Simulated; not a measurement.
## Calculated electric field gradients for SrH₄N₂

The cell is a COD entry, its atoms then relaxed with PBE in this cell.

```xyz
14
Lattice="-2.7255 2.7255 5.4550 2.7255 -2.7255 5.4550 2.7255 2.7255 -5.4550" Properties=species:S:1:pos:R:3 pbc="T T T"
Sr    0.0000    0.0000    0.0000
Sr    0.0000    2.7255    2.7275
H     0.0000    0.8088    7.6671
H     1.9167    0.0000    4.9396
H     2.7255    1.9167    2.2121
H     0.8088    2.7255   -0.5154
H     0.0000    1.9167    5.9704
H     1.9167    2.7255   -2.2121
H     2.7255    0.8088    0.5154
H     0.8088    0.0000    3.2429
N     0.0000    0.0000    2.6057
N     0.0000    2.7255    5.3332
N     0.0000    2.7255    0.1218
N     0.0000    0.0000    8.3043
```

Sites (sets of like atoms) are named by element and the number of their first atom in this list.

The numbers come from a DFT calculation (r2SCAN, plane waves and PAW, scalar-relativistic, 500 eV cutoff, Γ-centred 7×7×7 k-points, Fermi–Dirac smearing 0.02 eV).

C_Q = eQV_zz/h, which is 24.18 MHz for Q = 1 b and V_zz = 10²¹ V/m²; η = (V_xx − V_yy)/V_zz.

⁸⁷Sr: I = 9/2, Q = 305.0 mb; ²H: I = 1, Q = 2.858 mb; 14N: I = 1, Q = 20.44 mb. Nuclear quadrupole moments: year-2017 set (Pyykkö).

```tsv
site	atoms (order as listed)	first shell	V_zz (10²¹ V/m²)	η	C_Q (MHz)
Sr	1, 2	6 N at 2.61–2.73 Å	-4.07	0.00	-30.0
H	3, 4, 5, 6, 7, 8, …	1 N at 1.03 Å	3.65	0.09	0.252
N	11, 12, 13, 14	2 H at 1.03 Å, angle 104°; also 3 Sr at 2.61–2.73 Å	-7.84	0.79	-3.88
```

An axis of threefold or higher order runs through Sr, so V_zz lies along it and η is zero. At H V_zz points along its bond to N (within 2°).

The largest force is 0.3 eV/Å, so the atoms aren't at the calculated equilibrium and relaxing them would move these values. Without spin–orbit coupling (the program notes it for Sr) the gradients can shift by some per cent, and by up to a factor of two, as the program warns.

The run behind this (14 atoms in its input) needed 45 s on one thread of Arm Neoverse V2. The command was `dft run input.yaml --threads 1 --pin off --max-ram 2560MiB --backend cpu --events-out ev --progress --plain --runs-dir out`. The host was shared with other jobs. The program was a development build.
